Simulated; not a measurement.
Method: DFT PBE, scalar-relativistic, plane waves, PAW. Settings: cutoff 420 eV, Γ-centred meshes spaced at most about 0.3 Å⁻¹, and about 0.25 Å⁻¹ or finer for metals (2π included), Gaussian smearing. No spin polarisation.

Each guess is relaxed in cell and atoms at zero pressure, on a coarse mesh first where it starts far from rest and then on a converged one. The steps can't lower the symmetry of the start, but it can rise. Energies are static (0 K, no zero-point motion).

Two unrelaxed guesses for SiAs4:

A.

```xyz
5
Lattice="-1.9747 3.2651 3.7721 1.9747 -3.2651 3.7721 1.9747 3.2651 -3.7721" Properties=species:S:1:pos:R:3 pbc="T T T"
Si    0.0000    0.0000    0.0000
As    1.9747    2.0028   -1.1762
As    0.0000    1.2623    4.9483
As    1.9747    2.0028    1.1762
As    0.0000    1.2623    2.5960
```

B.

```xyz
5
Lattice="4.8356 0.0000 0.0000 0.0000 4.8356 0.0000 0.0000 0.0000 4.8356" Properties=species:S:1:pos:R:3 pbc="T T T"
Si    2.4178    2.4178    2.4178
As    0.0000    0.0000    0.0000
As    2.4178    2.4178    0.0000
As    2.4178    0.0000    2.4178
As    0.0000    2.4178    2.4178
```

Question: Which guess leads to the lower structure, and by how much?

Answer: A ends lower, by 0.44 eV/atom. A: Immm at 19.5 Å³/atom → Immm at 20.6 Å³/atom; B: Pm-3m at 22.6 Å³/atom → Pm-3m at 21.4 Å³/atom. Counting As atoms around Si (those within 1.25 times the shortest such distance or 1.15 times the sum of covalent radii, 1.27 where that leaves under three; the shortest distance is added where it exceeds 1.18 times the sum of covalent radii), the end of A has Si 8 from 2.8 Å and the end of B has Si 6. End of A. Conventional cell: a = 3.560 Å, b = 5.621 Å, c = 10.286 Å. Si has 8 As at 2.79 Å; As is surrounded by 4 As at 2.65–2.89 Å, 2 Si at 2.79 Å and 1 As at 3.19 Å. End of B. Conventional cell: a = 4.745 Å. Around Si lie 6 As at 2.37 Å; As on a site of symmetry m-3m is surrounded by 12 As at 3.36 Å (long against the sum of covalent radii); around As on a site of symmetry 4/mmm lie 2 Si at 2.37 Å and 12 As at 3.36 Å.

Ends held by symmetry can be saddle points. Neither end is the lowest form computed: that has space group P-3m1 (No. 164) and lies 92 meV/atom below the better end. Even the lowest of the cells shown lies +0.31 eV/atom against the elements. Some candidate types were left out of the draw beforehand, so a known form may be missing.
